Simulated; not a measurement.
Space group I4/mmm (No. 139). a = 3.242 Å, b = 3.242 Å, c = 18.248 Å, α = 90.00°, β = 90.00°, γ = 90.00°
```tsv
atom	site	symmetry	x	y	z
Nb	4e	4mm	0.5000	0.5000	0.3868
Nb	2b	4/mmm	0.5000	0.5000	0.0000
Nb	4e	4mm	0.0000	0.0000	0.2955
N	2a	4/mmm	0.0000	0.0000	0.0000
```

Equation of state of this Nb₅N structure (not necessarily the ground state), with shape and atoms relaxed at each volume where symmetry leaves them free. It has no gap at any of these volumes. Method: DFT PBE, scalar-relativistic, plane waves, PAW.

Cutoff 420 eV; k points 14×14×14 on the computed 6-atom cell (Γ-centred); Gaussian smearing, width 0.10 eV; no spin polarisation.

| V (Å³/atom) | E − E(largest V) (meV/atom) | P (GPa) |
| --- | --- | --- |
| 14.542 | 59.58 | 22.29 |
| 15.022 | 6.15 | 13.68 |
| 15.501 | -23.30 | 6.29 |
| 15.980 | -32.27 | -0.03 |
| 16.460 | -23.66 | -5.46 |
| 16.939 | 0.00 | -10.12 |

Task: Fit a third-order Birch–Murnaghan equation, E = E0 + (9V0B0/16)·[(x − 1)³B0' + (x − 1)²(6 − 4x)] with x = (V0/V)^(2/3), to E(V).

Result: V0 = 15.97 Å³/atom, B0 = 196 GPa, B0' = 4.1.

The cell was found from a proposed guess, not taken from experiment.

Timing: of two of the runs behind this (PBE cell relaxation; inputs of 6 atoms), the shorter needed 44 s of wall time and the longer 4.6 min, on one thread of Arm Neoverse V1. The hosts were shared with other jobs. The program was a development build.
